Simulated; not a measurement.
A plane-wave DFT run (scalar-relativistic PAW potentials unless the input names others): input and command.

```yaml
crystal:
  lattice:
    - [3.0123173011, 0.0, 0.0]
    - [-1.5061586505, 2.608743307, 0.0]
    - [0.0, 0.0, 36.621291569]
  atoms:
    - { symbol: Mo, position: [0.3333333333, 0.6666666667, 0.5007700822] }
    - { symbol: Mo, position: [0.6666666667, 0.3333333333, 0.4276515693] }
    - { symbol: "N", position: [0.0, 0.0, 0.4642108258] }
    - { symbol: Cl, position: [0.6666666667, 0.3333333333, 0.5501233452] }
    - { symbol: Cl, position: [0.3333333333, 0.6666666667, 0.3782983063] }
  periodic: [true, true, false]
basis:
  ecutwfc: 420
kpoints:
  mp_grid: { grid: [15, 15, 1], kspacing: 0.3 }
hamiltonian:
  xc: pbe
  dispersion: d3bj
scf:
  occupations: { method: gaussian, width: 0.1 }
  max_iter: 75
output:
  forces: true
  eigenvalues: true
  stress: true
```

```bash
dft run input.yaml --threads 2 --pin off --max-ram 6144MiB --backend cpu --events-out ev --progress --plain --runs-dir out
```

**Question.** What will the program do with this input?

**Answer.** The program refuses it, because of a mesh typed together with a spacing (kpoints.mp_grid.kspacing: not typed → 0.3). Without that key it is accepted.

Abridged log:
```
Error: invalid value for `kpoints.mp_grid.kspacing`: mutually exclusive with `grid` — set one or the other
```